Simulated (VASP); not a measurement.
Runs of VASP 6.6.1 on HoS. Symmetry: Fm-3m, No. 225, cubic system. Conventional cell: a = 5.461 Å, b = 5.461 Å, c = 5.461 Å, α = 90.00°, β = 90.00°, γ = 90.00°. Ho (site symmetry m-3m) has 6 S at 2.73 Å as nearest neighbours. S (site symmetry m-3m) has 6 Ho at 2.73 Å as nearest neighbours. The cell comes from a database or a generator and needn't be the stable form of this composition.

```csv
level,spin,U,fixed moment (μB),gap on the mesh (eV),pressure (GPa),moment (μB)
PBEsol+U,"collinear, random start",Ho f U = 3 eV,-,none,(a),3.69
PBEsol,"collinear, ferromagnetic start",-,-,none,0.7,3.35
PBEsol,"collinear, zero start",-,-,none,0.7,3.35
PBEsol+U,"collinear, ferromagnetic start",Ho f U = 3 eV,3,-,2.1,3.00
```

Alike in all rows: task single point; potentials or basis VASP PAW PBE potentials, release 64 (Ho, S); cell as given; k mesh 6 × 6 × 6; cutoff (eV) 520; smearing gaussian 0.05 eV.

Question: Estimate the missing entries.

Answer: (a) -0.3.

Caveats: the magnetic or orbital state may not be the lowest; the PAW data sets were made with another functional, which shifts forces and pressure a little; spin-orbit coupling is left out, which moves the levels of the heavy elements; without U or exact exchange the f levels are misplaced, which can close gaps and shift moments and volumes (some runs); the total moment is fixed, so each spin has its own Fermi level (some runs).

A k mesh can miss the band edges, and the runs leave out spin-orbit coupling on Ho.

A gap of «none» marks a metal or a gap under the smearing width.

Wall-clock times with 2 atoms in the input: PBEsol single point (2 runs), 34 to 41 s each; PBEsol+U single point (2 runs), 33 to 44 s each. They ran on one MPI rank of Intel Xeon Platinum 8559C (Emerald Rapids). Launch command: `mpirun -np 1 vasp_std > vasp.out`. The times give a sense of scale, and aren't a controlled comparison. The hosts were shared with other jobs, which can slow a run.
